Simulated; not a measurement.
# LaAgSO: the cost of one run

Program: an electronic-structure code. Level of theory: DFT PBE, plane waves, PAW, scalar-relativistic, no spin polarisation. These are calculated values, not measurements.

## 1. The structure to begin with

The cell holds 8 atoms (Ag2La2O2S2): a = 4.288 Å, b = 4.026 Å, c = 9.238 Å, α = 86.40°, β = 86.62°, γ = 91.33°.

Coordinates:

```
CELL_PARAMETERS angstrom
4.28543 -0.05014 0.12508
-0.05014 4.02398 0.12898
0.27874 0.28743 9.22908
ATOMIC_POSITIONS crystal
La 0.20604 0.30285 0.13397
La 0.75063 0.74072 0.84936
S 0.24070 0.29297 0.69148
S 0.82252 0.74318 0.29887
O 0.75455 0.24789 0.98815
O 0.30360 0.72757 0.99337
Ag 0.74458 0.23595 0.48675
Ag 0.26331 0.78648 0.51924
```

## 2. The run

input.yaml

```yaml
crystal:
  lattice:
    - [4.285435, -0.050144, 0.125084]
    - [-0.050144, 4.023979, 0.128982]
    - [0.278741, 0.287426, 9.229085]
  atoms:
    - { symbol: La, position: [0.206039, 0.302852, 0.133967] }
    - { symbol: La, position: [0.75063, 0.740725, 0.84936] }
    - { symbol: S, position: [0.240704, 0.292974, 0.691481] }
    - { symbol: S, position: [0.822521, 0.743181, 0.298871] }
    - { symbol: O, position: [0.754548, 0.247892, 0.988148] }
    - { symbol: O, position: [0.303597, 0.72757, 0.99337] }
    - { symbol: Ag, position: [0.744576, 0.235954, 0.48675] }
    - { symbol: Ag, position: [0.26331, 0.786477, 0.51924] }
kpoints:
  mp_grid: { grid: [4, 4, 2] }
magnetization:
  spin_polarized: false
scf:
  occupations: { method: cold, width: 0.15 }
hamiltonian:
  pseudopotentials: { kind: paw }
  xc: pbe
basis:
  ecutwfc: 420
md:
  timestep: 1.0
  n_steps: 30
  ensemble: npt_langevin
  temperature: 100.0
  initial_velocities: maxwell_boltzmann
  seed: 301064
  pressure: 0.0
```

Launch:

```sh
dft run input.yaml --threads 2 --pin off --max-ram 2560MiB --backend cpu --events-out ev --progress --plain --runs-dir out
```

Q: Estimate wall time and peak memory on 2 threads of Intel Xeon Platinum 8488C (Sapphire Rapids), shared host.

About 1.8 min, with a peak of 0.65 GiB.
